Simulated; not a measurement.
**Zn8Sb7: a short molecular-dynamics run**

A trajectory of Zn8Sb7, a defect cell with 15 atoms that was not relaxed first: 40 steps of 1.5 fs under a Langevin thermostat at 300 K.

All numbers below are computed with an electronic-structure code (DFT PBE, plane waves, PAW, scalar-relativistic, no spin polarisation).

## 1. The system as given

The cell holds 15 atoms (Sb7Zn8): a = 6.482 Å, b = 7.868 Å, c = 8.227 Å, α = 89.68°, β = 90.44°, γ = 91.31°.

Structure file:

```
CELL_PARAMETERS angstrom
6.48121 -0.07295 -0.02448
-0.09082 7.86757 0.02191
-0.03194 0.02296 8.22686
ATOMIC_POSITIONS crystal
Zn 0.47407 0.09921 0.87291
Zn 0.05205 0.87938 0.35381
Zn 0.95792 0.38900 0.14407
Zn 0.56233 0.60973 0.64253
Zn 0.53970 0.88900 0.14160
Zn 0.96450 0.12665 0.63335
Zn 0.02246 0.60458 0.85934
Zn 0.44954 0.36560 0.39024
Sb 0.37210 0.90766 0.60792
Sb 0.63670 0.40903 0.89469
Sb 0.84096 0.59807 0.40100
Sb 0.85387 0.91167 0.88614
Sb 0.65536 0.10719 0.38431
Sb 0.36604 0.57110 0.09808
Sb 0.15579 0.40140 0.60276
```

## 2. Molecular dynamics

Input file input.yaml:

```yaml
crystal:
  lattice:
    - [6.481212, -0.072949, -0.024476]
    - [-0.090817, 7.86757, 0.021906]
    - [-0.031944, 0.022964, 8.226863]
  atoms:
    - { symbol: Zn, position: [0.474067, 0.099211, 0.872905] }
    - { symbol: Zn, position: [0.052051, 0.879375, 0.353806] }
    - { symbol: Zn, position: [0.957921, 0.389005, 0.144072] }
    - { symbol: Zn, position: [0.562328, 0.609732, 0.642531] }
    - { symbol: Zn, position: [0.539705, 0.888996, 0.141602] }
    - { symbol: Zn, position: [0.964503, 0.126655, 0.633348] }
    - { symbol: Zn, position: [0.022463, 0.604584, 0.859343] }
    - { symbol: Zn, position: [0.449544, 0.365596, 0.390244] }
    - { symbol: Sb, position: [0.372102, 0.907661, 0.607916] }
    - { symbol: Sb, position: [0.636695, 0.409025, 0.894693] }
    - { symbol: Sb, position: [0.840956, 0.598074, 0.400996] }
    - { symbol: Sb, position: [0.853868, 0.911668, 0.886139] }
    - { symbol: Sb, position: [0.655356, 0.107195, 0.384312] }
    - { symbol: Sb, position: [0.366041, 0.571099, 0.098083] }
    - { symbol: Sb, position: [0.155795, 0.401399, 0.602765] }
kpoints:
  mp_grid: { grid: [3, 2, 2] }
magnetization:
  spin_polarized: false
scf:
  occupations: { method: gaussian, width: 0.1 }
hamiltonian:
  pseudopotentials: { kind: paw }
  xc: pbe
basis:
  ecutwfc: 420
md:
  timestep: 1.5
  n_steps: 40
  ensemble: nvt_langevin
  temperature: 300.0
  initial_velocities: maxwell_boltzmann
  seed: 919290
```

The run is started by

```console
dft run input.yaml --threads 2 --pin off --max-ram 2560MiB --backend cpu --events-out ev --progress --plain --runs-dir out
```

**Question.** What will these runs give? Wanted: temperature, first and last step; temperature, second half; potential energy, second half; mean square displacement, second half.

The runs gave:

| quantity | value |
| --- | --- |
| length | 40 steps of 1.5 fs |
| temperature, first and last step | 280 and 362 K |
| temperature, second half | mean 397 K, from 358 to 436 K |
| potential energy, second half | -24 meV/atom from the start |
| mean square displacement, second half | Zn 0.022, Sb 0.015 Å² |

**Reading.** Against a set 300 K the second half averages 397 K, going from 404 to 362 K over that half; the potential energy of that half lies 24 meV/atom under the start, so the atoms have moved to lower-lying arrangements, and the energy set free heats the cell. No atom gets farther than 0.26 Å from its start, with the drift of the whole removed, against a typical distance of 2.6 Å between sites at the start. Averages from a run of 60 fs with 15 atoms are rough.

Cost: the run behind this (15 atoms in its input) took 19 min of wall time on 2 threads of Arm Neoverse N1, with a peak memory of 1.3 GiB. The host was shared, and the program was a development build.
